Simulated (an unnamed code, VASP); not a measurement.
## Two plane-wave programs on Fe

```
Fe
1.0
     3.67850    0.00000    0.00000
    -1.83925    3.18567    0.00000
     0.00000    0.00000    4.17219
Fe
4
Direct
  0.00000 0.00000 0.25000
  0.00000 0.00000 0.75000
  0.33333 0.66667 0.75000
  0.66667 0.33333 0.25000
```

Alike in both runs: functional PBEsol; k mesh 15 × 15 × 12; occupations gaussian, width 0.1 eV; no spin polarisation.

The unnamed code relaxed the structure, and its values are those at the end. VASP's run is a single point on that final structure, the one shown.

|  | VASP | unnamed code |
| --- | --- | --- |
| version | VASP 6.6.1 | unnamed code |
| potentials or method | VASP PAW PBE potentials, release 64 (Fe) | scalar-relativistic, plane waves, PAW |
| plane-wave cutoff (eV) | 520 | 420 |
| valence electrons in the cell | 32 | 64 |

|  | VASP | unnamed code | unnamed code less VASP |
| --- | --- | --- | --- |
| gap on the k mesh at the Fermi level (eV) | none | none | - |
| pressure (GPa) | -1.3 | 0.0 | +1.21 |

A gap of «none» marks a metal or a gap that the smearing closes. The two sets of potentials don't hold the same shells in valence.

Caveats: the PAW data sets were made with another functional, which shifts forces and pressure a little (VASP); the run has no spin polarisation. Spin polarisation is off, so any magnetic state and its effect on volume and gap are missing.
